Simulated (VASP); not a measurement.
# ZrH (I4/mmm) in VASP: further runs

One crystal, ZrH, is run at these levels: PBE, r2SCAN; tasks: relaxation of cell and atoms, single point.

All numbers are computed with VASP 6.6.1; they aren't measurements. Logs are shortened: lines on timing, memory, paths and dates and some standing lists are left out, and cuts for length are marked.

### Step 1. The crystal as given

Symmetry: I4/mmm, No. 139, tetragonal system. The conventional cell has a = 3.108 Å, b = 3.108 Å, c = 5.014 Å, α = 90.00°, β = 90.00°, γ = 90.00°. Zr (site symmetry 4/mmm) has 6 H at 2.20 to 2.51 Å as nearest neighbours. Around H (site symmetry 4/mmm) lie 6 Zr at 2.20 to 2.51 Å.

The cell was built by a generator and needn't be a form met in nature.

### Step 2. Relaxation of cell and atoms, PBE

File INCAR:

```
SYSTEM = ZrH
PREC = Accurate
ENCUT = 520
EDIFF = 1E-7
ISMEAR = 0
SIGMA = 0.1
LREAL = .False.
LASPH = .True.
NELM = 120
ALGO = Normal
ISIF = 3
LWAVE = .False.
LCHARG = .False.
GGA = PE
IBRION = 2
NSW = 60
EDIFFG = -0.005
POTIM = 0.3
```

File KPOINTS:

```
regular mesh
0
Gamma
  19 19 19
  0 0 0
```

File POSCAR:

```
ZrH                                     
1.0
   -1.5539274701      1.5539274701      2.5070095750
    1.5539274701     -1.5539274701      2.5070095750
    1.5539274701      1.5539274701     -2.5070095750
  Zr              H             
     1     1
Direct
     0.0000000000000000    0.0000000000000000    0.0000000000000000
     0.5000000000000000    0.5000000000000000    0.0000000000000000
```

Potentials or basis: VASP PAW PBE potentials, release 64 (Zr_sv, H).

Started as:

```sh
$ cat potpaw_PBE.64/Zr_sv/POTCAR potpaw_PBE.64/H/POTCAR > POTCAR
$ mpirun -np 1 vasp_std > vasp.out
```

OUTCAR:

```text
SYSTEM = ZrH
   PREC = Accurate
   ENCUT = 520
   EDIFF = 1E-7
   ISMEAR = 0
   LREAL = .False.
   LASPH = .True.
   NELM = 120
   ISIF = 3
   GGA = PE
   IBRION = 2
   NSW = 60
   EDIFFG = -0.005
   POTIM = 0.3

 ion  position               nearest neighbor table
   1  0.000  0.000  0.000-   2 2.20   2 2.20   2 2.20   2 2.20
   2  0.500  0.500  0.000-   1 2.20   1 2.20   1 2.20   1 2.20

  LATTYP: Found a body centered tetragonal cell.
 ALAT       =     3.1078549402
 C/A-ratio  =     1.6133375741

  Lattice vectors:

 A1 = (  -1.5539274701,   1.5539274701,   2.5070095750)
 A2 = (   1.5539274701,  -1.5539274701,   2.5070095750)
 A3 = (   1.5539274701,   1.5539274701,  -2.5070095750)

Analysis of symmetry for initial positions (statically):
=====================================================================
 Subroutine PRICEL returns:
 Original cell was already a primitive cell.

 Routine SETGRP: Setting up the symmetry group for a
 body centered tetragonal supercell.

 Subroutine GETGRP returns: Found 16 space group operations
 (whereof 16 operations were pure point group operations)
 out of a pool of 16 trial point group operations.

The static configuration has the point symmetry D_4h.

Analysis of symmetry for dynamics (positions and initial velocities):
=====================================================================
 Subroutine PRICEL returns:
 Original cell was already a primitive cell.

 Routine SETGRP: Setting up the symmetry group for a
 body centered tetragonal supercell.

 Subroutine GETGRP returns: Found 16 space group operations
 (whereof 16 operations were pure point group operations)
 out of a pool of 16 trial point group operations.

The dynamic configuration has the point symmetry D_4h.

 Subroutine INISYM returns: Found 16 space group operations
 (whereof 16 operations are pure point group operations),
 and found     1 'primitive' translations

----------------------------------------------------------------------------------------

                                     Primitive cell

  volume of cell :      24.2146

  direct lattice vectors                    reciprocal lattice vectors
[... 92 lines left out ...]
   NFREE  =      1    steps in history (QN), initial steepest desc. (CG)
   ISIF   =      3    stress and relaxation
   ISYM   =      2    0-nonsym 1-usesym 2-fastsym
   POTIM  = 0.3000    time-step for ionic-motion
   TEBEG  =    0.0;   TEEND  =   0.0 temperature during run
   PSTRESS=    0.0 pullay stress
   NELECT =      13.0000    total number of electrons
   NUPDOWN=      -1.0000    fix difference up-down
   EMIN   =  10.00;   EMAX   =-10.00  energy-range for DOS
   EFERMI =   0.00;   METHOD = LEGACY
   ISMEAR =     0;   SIGMA  =   0.10  broadening in eV -4-tet -1-fermi 0-gaus
   EFERMI_NEDOS =   21; number of points for ismear=-14 and -15
   IALGO  =     38    algorithm
   IMIX   =      4    mixing-type and parameters
     AMIX     =   0.40;   BMIX     =  1.00
     AMIX_MAG =   1.60;   BMIX_MAG =  1.00
  volume/ion in A,a.u.               =      12.11        81.70
  Fermi-wavevector in a.u.,A,eV,Ry     =   1.330547  2.514369 24.087136  1.770355
  Thomas-Fermi vector in A             =   2.459625
   LORBIT       =      0    0 simple, 1 ext, 2 COOP (PROOUT), +10 PAW based schemes
   GGA     = PE    functional components
   LHFCALC =     F    Hartree Fock is set to
   AEXX    =    0.0000 exact exchange contribution
   IVDW    =     0    specifies the selected vdW correction
   LEPSILON=     F    determine dielectric tensor
   LRPA    =     F    only Hartree local field effects (RPA)
 conjugate gradient relaxation of ions
 non-spin polarized calculation
 Gauss-broadening in eV      SIGMA  =   0.10
  energy-cutoff  :      520.00
  volume of cell :       24.21
 maximum number of plane-waves:       665
 NGX is ok and might be reduce to    28
   NGX = 13   NGY = 13   NGZ = 13

 number of electron      13.0000000 magnetization

 Free energy of the ion-electron system (eV)
  ---------------------------------------------------
  ext. energy  EPLUGINS =         0.00000000
  ---------------------------------------------------
  free energy    TOTEN  =       -12.56615517 eV

  energy without entropy =      -12.55872277  energy(sigma->0) =      -12.56243897

 E-fermi :   9.1988     XC(G=0): -11.4123

 val. band max:        9.1980280902   @ k =   0.1053  -0.0000   0.0000
 cond. band min:       9.1993838303   @ k =  -0.1579   0.3158   0.0526
 fundamental gap:      0.0013557401
 Fermi energy:         9.1987929239

 k-point     1 :       0.0000    0.0000    0.0000
  band No.  band energies     occupation
      1     -39.4990      2.00000
      2     -17.1117      2.00000
      3     -17.0767      2.00000
      4     -17.0766      2.00000
      5       0.7008      2.00000
      6       9.1417      1.58053
      7      10.5984      0.00000
      8      10.5984      0.00000
      9      10.7611      0.00000
     10      13.0981      0.00000
[... 287 lines left out ...]
 k-point    24 :      -0.2632    0.0526   -0.0000
  band No.  band energies     occupation
      1     -39.4306      2.00000
      2     -17.5912      2.00000
      3     -17.1960      2.00000
      4     -17.1034      2.00000
      5       2.3030      2.00000
      6       8.4541      2.00000
      7       9.5876      0.00000
      8      10.7355      0.00000
      9      11.7108      0.00000
     10      12.3509      0.00000

 [... further k-points ...]

------------------------ aborting loop because EDIFF is reached ----------------------------------------

  FORCE on cell =-STRESS in cart. coord.  units (eV):
  Direction    XX          YY          ZZ          XY          YZ          ZX
  --------------------------------------------------------------------------------------
  -------------------------------------------------------------------------------------
  Total       -0.0033977     -0.0033977     -0.0035181      0.0000000      0.0000000     -0.0000000
  in kB       -0.2248119     -0.2248119     -0.2327747      0.0000000      0.0000000     -0.0000000
  external PRESSURE =      -0.2274661 kB  Pullay stress =       0.0000000 kB

 VOLUME and BASIS-vectors are now :
 -----------------------------------------------------------------------------
  energy-cutoff  :      520.00
  volume of cell :       24.21
      direct lattice vectors                 reciprocal lattice vectors
    -1.553927470  1.553927470  2.507009575     0.000000000  0.321765340  0.199440802
     1.553927470 -1.553927470  2.507009575     0.321765340  0.000000000  0.199440802
     1.553927470  1.553927470 -2.507009575     0.321765340  0.321765340  0.000000000

 POSITION                                       TOTAL-FORCE (eV/Angst)
 -----------------------------------------------------------------------------------
      0.00000      0.00000      0.00000        -0.000000      0.000000      0.000000
      0.00000      0.00000      2.50701         0.000000     -0.000000     -0.000000
 -----------------------------------------------------------------------------------
    total drift:                                0.000000     -0.000000     -0.000000

  FREE ENERGIE OF THE ION-ELECTRON SYSTEM (eV)
  ---------------------------------------------------
  free  energy   TOTEN  =       -12.5661551725 eV

  energy  without entropy=      -12.5587227670  energy(sigma->0) =      -12.56243897

 reached required accuracy - stopping structural energy minimisation
```

OSZICAR:

```text
N       E                     dE             d eps       ncg     rms          rms(c)
DAV:   1     0.902162075876E+02    0.90216E+02   -0.72779E+03 11048   0.124E+03
DAV:   2    -0.982452229247E+01   -0.10004E+03   -0.97781E+02 11790   0.319E+02
DAV:   3    -0.131897657848E+02   -0.33652E+01   -0.32794E+01 16172   0.529E+01
DAV:   4    -0.132944737751E+02   -0.10471E+00   -0.10419E+00 13684   0.877E+00
DAV:   5    -0.132981803241E+02   -0.37065E-02   -0.37044E-02 15776   0.121E+00    0.134E+01
DAV:   6    -0.126555264172E+02    0.64265E+00   -0.11361E+00 12414   0.952E+00    0.535E+00
DAV:   7    -0.125636944591E+02    0.91832E-01   -0.53550E-01 14010   0.584E+00    0.816E-01
DAV:   8    -0.125671893820E+02   -0.34949E-02   -0.31009E-02 12256   0.226E+00    0.379E-01
DAV:   9    -0.125661532877E+02    0.10361E-02   -0.45699E-03 11936   0.701E-01    0.410E-02
DAV:  10    -0.125661564362E+02   -0.31485E-05   -0.12376E-04 13194   0.100E-01    0.175E-02
DAV:  11    -0.125661558117E+02    0.62448E-06   -0.56994E-06 13652   0.268E-02    0.381E-03
DAV:  12    -0.125661552309E+02    0.58081E-06   -0.39684E-07 14244   0.477E-03    0.547E-04
DAV:  13    -0.125661551725E+02    0.58428E-07   -0.18451E-08  6056   0.126E-03
   1 F= -.12566155E+02 E0= -.12562439E+02  d E =-.125662E+02
```

CONTCAR:

```text
ZrH
   1.00000000000000
    -1.5539274701000001    1.5539274701000001    2.5070095750000001
     1.5539274701000001   -1.5539274701000001    2.5070095750000001
     1.5539274701000001    1.5539274701000001   -2.5070095750000001
  Zr              H
     1     1
Direct
     0.0000000000000000    0.0000000000000000    0.0000000000000000
     0.5000000000000000    0.5000000000000000    0.0000000000000000

  0.00000000E+00  0.00000000E+00  0.00000000E+00
  0.00000000E+00  0.00000000E+00  0.00000000E+00
```

Wall time 75 s (1 thread of Intel Xeon 6975P-C (Granite Rapids), shared host); peak memory 0.28 GiB.

What came out:

```yaml
Free_energy: -12.5662 eV
Pressure_after_relaxing: 0.0 GPa
Band_gap_on_the_k_mesh: none (metal or under the smearing width)
```

Final structure:
```xyz
2
Lattice="-1.5539 1.5539 2.5070 1.5539 -1.5539 2.5070 1.5539 1.5539 -2.5070" Properties=species:S:1:pos:R:3 pbc="T T T"
Zr    0.0000    0.0000    0.0000
H     0.0000    0.0000    2.5070
```

Caveat: the relaxation stopped at its first step, so nothing moved.

(Continued in part 2 of 2.)
